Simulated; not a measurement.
Level of theory: DFT PBE, scalar-relativistic, plane waves, PAW. Settings: cutoff 420 eV, Γ-centred meshes spaced at most about 0.3 Å⁻¹ (2π included), Gaussian smearing. No spin polarisation.

All energies are static (0 K, no zero-point motion).

Two relaxed structures of Si5As3:

A.

```yaml
crystal:
  lattice:
    - [3.75057, 0.00000, 0.00000]
    - [-1.87528, 3.24809, 0.00000]
    - [0.00000, 0.00000, 32.15896]
  atoms:
    - { symbol: Si, position: [0.00000, 0.00000, 0.03634] }
    - { symbol: Si, position: [0.00000, 0.00000, 0.96366] }
    - { symbol: Si, position: [0.00000, 0.00000, 0.30528] }
    - { symbol: Si, position: [0.33333, 0.66667, 0.33124] }
    - { symbol: Si, position: [0.33333, 0.66667, 0.40436] }
    - { symbol: Si, position: [0.00000, 0.00000, 0.23217] }
    - { symbol: Si, position: [0.00000, 0.00000, 0.69472] }
    - { symbol: Si, position: [0.66667, 0.33333, 0.66876] }
    - { symbol: Si, position: [0.66667, 0.33333, 0.59564] }
    - { symbol: Si, position: [0.00000, 0.00000, 0.76783] }
    - { symbol: As, position: [0.66667, 0.33333, 0.93025] }
    - { symbol: As, position: [0.33333, 0.66667, 0.06975] }
    - { symbol: As, position: [0.66667, 0.33333, 0.19859] }
    - { symbol: As, position: [0.66667, 0.33333, 0.43794] }
    - { symbol: As, position: [0.33333, 0.66667, 0.80141] }
    - { symbol: As, position: [0.33333, 0.66667, 0.56206] }
```

B.

```yaml
crystal:
  lattice:
    - [6.70926, 0.00000, 0.00000]
    - [-3.35463, 5.81039, 0.00000]
    - [0.00000, 0.00000, 9.14117]
  atoms:
    - { symbol: Si, position: [0.33463, 0.33463, 0.54246] }
    - { symbol: Si, position: [0.33463, 0.00000, 0.45754] }
    - { symbol: Si, position: [0.66537, 0.00000, 0.54246] }
    - { symbol: Si, position: [0.66537, 0.66537, 0.45754] }
    - { symbol: Si, position: [0.66667, 0.33333, 0.12953] }
    - { symbol: Si, position: [0.66667, 0.33333, 0.87047] }
    - { symbol: Si, position: [0.00000, 0.33463, 0.45754] }
    - { symbol: Si, position: [0.00000, 0.66537, 0.54246] }
    - { symbol: Si, position: [0.33333, 0.66667, 0.87047] }
    - { symbol: Si, position: [0.33333, 0.66667, 0.12953] }
    - { symbol: As, position: [0.30497, 0.30497, 0.80517] }
    - { symbol: As, position: [0.30497, 0.00000, 0.19483] }
    - { symbol: As, position: [0.69503, 0.00000, 0.80517] }
    - { symbol: As, position: [0.69503, 0.69503, 0.19483] }
    - { symbol: As, position: [0.00000, 0.30497, 0.19483] }
    - { symbol: As, position: [0.00000, 0.69503, 0.80517] }
```

Task: Which would you expect to be lower, and how large is the difference?

Result: A is lower, by 22 meV/atom. A has space group P-3m1 (No. 164), 24.5 Å³/atom and a gap of 1.03 eV on its mesh; B has space group P-31m (No. 162), 22.3 Å³/atom and a gap of 0.49 eV. Counting As atoms around Si (those within 1.25 times the shortest such distance or 1.15 times the sum of covalent radii, 1.27 where that leaves under three; a plus sign parts nearer from farther groups; the shortest distance is added where it exceeds 1.18 times the sum of covalent radii; a slash parts the counts of unlike sites), A has Si 3/3+3 from 4.1 Å and B has Si 1/3. A and B both hold Si–Si nets. Both come from invented guesses.

No dispersion correction is applied, so the spacing and binding between layers, chains or molecules are poorly described (P-3m1), and this can change margins and order among such cells. Kohn–Sham gaps at this level usually fall short of measured ones. Cells relaxed within their symmetry can be saddle points.
